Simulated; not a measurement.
The calculation used DFT PBE, scalar-relativistic, plane waves, PAW. The screen uses 420 eV, coarse Γ-centred meshes (up to 0.6 Å⁻¹ on the start cell), Gaussian smearing of 0.2 eV, tolerances of 0.08 eV/Å and 0.8 GPa and 16 steps at most, with the symmetry of each start kept. Magnetic atoms start with parallel moments. Energies are free energies per atom, good to about 0.1 eV/atom between metallic cells, end volumes are rough, and groups of ends are read at 0.1 Å.

Two trial cells of Hf3TiO3, not yet relaxed:

A.

```
Hf Ti O
1.0
     4.27362    0.00000    0.00000
     0.00000    4.27362    0.00000
     0.00000    0.00000    5.70442
Hf Ti O
3 1 3
Direct
  0.50000 0.00000 0.42472
  0.00000 0.50000 0.42472
  0.50000 0.50000 0.12197
  0.00000 0.00000 0.93252
  0.00000 0.00000 0.41306
  0.50000 0.00000 0.79718
  0.00000 0.50000 0.79718
```

B.

```
Hf Ti O
1.0
     3.22000    0.00000    0.00000
     0.00000    3.22000    0.00000
     0.00000    0.00000    9.25000
Hf Ti O
3 1 3
Cartesian
  1.6100 1.6100 2.3125
  0.0000 0.0000 0.0000
  1.6100 1.6100 6.9375
  0.0000 0.0000 4.6250
  0.0000 0.0000 2.3125
  1.6100 1.6100 0.0000
  0.0000 0.0000 6.9375
```

**Question.** Compare their energies before and after the relaxation.

**Answer.** As given, B is lower by 0.42 eV/atom. Relaxed, A is lower by 0.18 eV/atom, so the order turns round. A goes from P4mm at 14.9 Å³/atom to P4mm at 13.5 Å³/atom and gains 0.70 eV/atom. B goes from P4/mmm at 13.7 Å³/atom to P4/mmm at 12.9 Å³/atom and gains 0.10 eV/atom. The closest pair in A goes from Hf–O at 2.12 Å to Ti–O at 2.12 Å. The closest pair in B goes from Hf–O at 2.28 Å to Hf–O at 2.17 Å. At the end: counting O atoms around Hf and Ti (those within 1.25 times the shortest such distance or 1.15 times the sum of covalent radii; a slash parts the counts of unlike sites), A has Hf 3/4, Ti 5 and B has Hf 5/6, Ti 2.

Spin–orbit coupling, which can matter for Hf, is left out. The starting moments died out in these cells; another start or a finer mesh might hold them.

Run times: of two of the runs behind this (PBE cell relaxation; inputs of 7 atoms), the shorter took 3.3 min of wall time and the longer 12 min, on one thread of Intel Xeon at 2.5 GHz (Skylake/Cascade Lake). Launch command: `dft run input.yaml --threads 1 --pin off --max-ram 2560MiB --backend cpu --events-out ev --progress --plain --runs-dir out`. The hosts were shared with other jobs. The program was a development build.
